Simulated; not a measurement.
Method: DFT PBE, scalar-relativistic, plane waves, PAW. All cells share a 420 eV cutoff and Γ-centred k meshes spaced about 0.3 Å⁻¹ or finer (0.25 for metals, 2π included). No spin polarisation.

All energies are static (0 K, no zero-point motion).

Compare these two cells of Cu5SnO2, each relaxed at this level.

A.

```
Cu Sn O
1.0
    -1.88705    1.88705    7.64551
     1.88705   -1.88705    7.64551
     1.88705    1.88705   -7.64551
Cu Sn O
5 1 2
Direct
  0.64466 0.14466 0.50000
  0.14466 0.64466 0.50000
  0.35534 0.85534 0.50000
  0.85534 0.35534 0.50000
  0.50000 0.50000 0.00000
  0.00000 0.00000 0.00000
  0.68186 0.68186 0.00000
  0.31814 0.31814 0.00000
```

B.

```
Cu Sn O
1.0
    -1.89585    1.89585    7.67025
     1.89585   -1.89585    7.67025
     1.89585    1.89585   -7.67025
Cu Sn O
5 1 2
Direct
  0.64604 0.14604 0.50000
  0.14604 0.64604 0.50000
  0.35396 0.85396 0.50000
  0.85396 0.35396 0.50000
  0.50000 0.50000 0.00000
  0.00000 0.00000 0.00000
  0.18020 0.18020 0.00000
  0.81980 0.81980 0.00000
```

Task: Which arrangement of the elements on these sites is preferred, and by what margin?

Result: A is lower, by 9 meV/atom. The two share one framework of sites and differ in which element sits where. A has space group I4/mmm (No. 139), 13.6 Å³/atom and no gap on its mesh; B has space group I4/mmm (No. 139), 13.8 Å³/atom and no gap. Counting Cu or Sn atoms around O (for each partner element, those within 1.25 times its shortest distance or 1.15 times the sum of covalent radii, where it is the nearest in units of that sum or under 1.3), A and B both have O 4. In A, Cu on a site of symmetry 2mm has 2 O at 1.97 Å, 4 Cu at 2.67 Å, 2 Cu at 2.91 Å and 2 Sn at 2.91 Å; Sn has 4 Cu at 2.67 Å and 8 Cu at 2.91 Å; around O lie 4 Cu at 1.97 Å and 1 Cu at 2.78 Å; 1 more site not described. In B, Cu on a site of symmetry 2mm is surrounded by 2 O at 1.97 Å, 4 Cu at 2.68 Å, 2 Cu at 2.93 Å and 2 Sn at 2.93 Å; Sn has 4 Cu at 2.68 Å, 2 O at 2.76 Å and 8 Cu at 2.93 Å; O is surrounded by 4 Cu at 1.97 Å and 1 Sn at 2.76 Å; 1 more site not described. Both come from invented guesses. The lowest form computed isn't among them: it has space group P-3m1 (No. 164), 14.1 Å³/atom and lies 79 meV/atom below the best shown.

The k mesh leaves some 4 meV/atom of noise in the energy of each metallic cell. In I4/mmm at 13.6 Å³/atom, I4/mmm at 13.8 Å³/atom an odd number of electrons in the primitive cell allows no gap without spin; a larger cell or a magnetic state could open one. No Hubbard U is applied to the 3d shell of Cu.

Wall time of the runs, where recorded: PBE cell relaxation (12 runs, 8 atoms), 1.7 to 9.6 min each on one thread; PBE phonon run, 11 min on 3 threads. They ran on Intel Xeon Platinum 8488C (Sapphire Rapids). Launch command of the longest: `dft run input.yaml --threads 3 --pin off --max-ram 7680MiB --backend cpu --events-out ev --progress --plain --runs-dir out`. This isn't a like-for-like benchmark. The hosts were shared, and the program was a development build.
